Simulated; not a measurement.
Computed with an electronic-structure code, DFT PBE, scalar-relativistic, plane waves, PAW. Several structures of La2O from a search were relaxed, and the powder pattern of one of them was computed from 10° to 70° in 2θ (λ = 1.5406 Å).

Cu Kα1 powder pattern (kinematic, no thermal factors).
2θ (°) (relative intensity): 18.69 (15), 22.85 (3), 28.12 (100), 28.20 (3), 29.61 (48), 31.11 (2), 35.25 (6), 37.91 (4), 41.35 (9), 42.38 (23), 43.64 (12), 46.69 (5), 48.83 (13), 51.63 (37), 51.68 (3), 52.77 (9), 58.15 (5), 58.32 (1), 61.48 (7), 62.46 (8), 62.62 (1), 64.87 (2), 66.76 (4), 68.94 (8), 68.97 (1), 69.28 (1), 69.70 (8), 69.90 (7)

Question: Which structure gives it?
A.

Space group I4_1/amd:1 (No. 141). a = 5.089 Å, b = 5.089 Å, c = 11.285 Å, α = 90.00°, β = 90.00°, γ = 90.00°
| atom | site | symmetry | x | y | z |
| --- | --- | --- | --- | --- | --- |
| La | 8e | 2mm. | 0.5000 | 0.5000 | 0.2642 |
| O | 4a | -4m2 | 0.0000 | 0.5000 | 0.2500 |

B.

Space group P4/nmm:1 (No. 129). a = 4.263 Å, b = 4.263 Å, c = 9.486 Å, α = 90.00°, β = 90.00°, γ = 90.00°
| atom | site | symmetry | x | y | z |
| --- | --- | --- | --- | --- | --- |
| La | 2c | 4mm | 0.5000 | 0.0000 | 0.8825 |
| La | 2c | 4mm | 0.5000 | 0.0000 | 0.4266 |
| O | 2a | -4m2 | 0.5000 | 0.5000 | 0.0000 |

C.

Space group P-6m2 (No. 187). a = 4.064 Å, b = 4.064 Å, c = 5.765 Å, α = 90.00°, β = 90.00°, γ = 120.00°
```tsv
atom	site	symmetry	x	y	z
La	1e	-6m2	0.6667	0.3333	0.0000
La	1d	-6m2	0.3333	0.6667	0.5000
O	1f	-6m2	0.6667	0.3333	0.5000
```

D.

Space group P-3m1 (No. 164). a = 3.826 Å, b = 3.826 Å, c = 19.106 Å, α = 90.00°, β = 90.00°, γ = 120.00°
```json
{"atom": "La", "site": "2d", "symmetry": "3m.", "x": "0.3333", "y": "0.6667", "z": "0.0787"}
{"atom": "La", "site": "2d", "symmetry": "3m.", "x": "0.6667", "y": "0.3333", "z": "0.2513"}
{"atom": "La", "site": "2d", "symmetry": "3m.", "x": "0.3333", "y": "0.6667", "z": "0.4246"}
{"atom": "O", "site": "2d", "symmetry": "3m.", "x": "0.6667", "y": "0.3333", "z": "0.1299"}
{"atom": "O", "site": "1a", "symmetry": "-3m.", "x": "0.0000", "y": "0.0000", "z": "0.0000"}
```

Answer: B. Its strongest line, at 2θ = 28.12°, has d = λ/(2 sin θ) = 3.170 Å and is the (1 0 2) reflection of the conventional P4/nmm cell with a = 4.263 Å, c = 9.486 Å. The others have their strongest lines at 29.4° (I4_1/amd); 29.7° (P-6m2); 30.4° (P-3m1). In energy it lies 37 meV/atom above the lowest of those shown.

These are computed cells and needn't be stable.

Timing: 4 of the runs behind this (PBE cell relaxation; inputs of 3 to 9 atoms) took 31 s to 3.2 min of wall time each, on one thread of Intel Xeon 6975P-C (Granite Rapids). Launch command: `dft run input.yaml --threads 1 --pin off --max-ram 2560MiB --backend cpu --events-out ev --progress --plain --runs-dir out`. The hosts were shared, so the times are rough. The program was a development build.
